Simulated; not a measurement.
**What DFT gives for IrSe2**

```
Ir Se
1.0
     6.02496    0.00000    0.00000
     0.00000    6.02496    0.00000
     0.00000    0.00000    6.02496
Ir Se
4 8
Direct
  0.00000 0.00000 0.00000
  0.50000 0.00000 0.50000
  0.50000 0.50000 0.00000
  0.00000 0.50000 0.50000
  0.62500 0.62500 0.62500
  0.87500 0.37500 0.12500
  0.12500 0.87500 0.37500
  0.37500 0.12500 0.87500
  0.37500 0.37500 0.37500
  0.12500 0.62500 0.87500
  0.87500 0.12500 0.62500
  0.62500 0.87500 0.12500
```

Method: LDA, no spin polarisation; PAW, plane waves to 420 eV, 6×6×6 Γ-centred mesh, fermi-dirac occupations (width 0.0614 eV), atoms fixed.

**Question.** What is the formation energy?

**Answer.** -0.29 eV an atom against the elements' usual phases (free molecules for gases, crystals otherwise, with no correction for O₂ or N₂), so it is bound against them; other compounds may still compete. Relaxing would lower it.

**Question.** How is the charge shared?

**Answer.** Bader charges in e: Ir +0.04, Se -0.02. In the mean Ir gives up most and Se takes most.

**Question.** Where is the largest force?

**Answer.** The largest is on Se6 (and as large on other atoms): 0.38 eV/Å, components (-0.22, -0.22, 0.22). It makes 80° with the line to a nearest neighbour, Ir1 at 2.50 Å.

**Question.** What does the stress say?

**Answer.** The pressure is -3.7 GPa (compression positive), so with the atoms held at these fractions the cell would first shrink.

**Question.** Describe some of the short contacts.

**Answer.** Ir–Se at 2.50 Å: least valence density 0.57 e/Å³ and ELF 0.43 there. Se–Se at 2.61 Å: least valence density 0.44 e/Å³ and ELF 0.58 there. Both are smooth PAW fields, read partly inside the augmentation spheres.

**Question.** Metal or insulator?

**Answer.** It is a metal, with about 9.6 states/eV a cell as the mean within 0.25 eV of the Fermi level, mostly Se p (45 %) and Ir d (41 %).

Origin: a known structure type with other elements, at an estimated volume, so it need not be a known compound. Caveats: many states at the Fermi level without spin polarisation, so a magnetic state may lie lower.

Cost: the run behind this (12 atoms in its input) took 3.4 min of wall time on one thread (processor not recorded). The program was a development build.
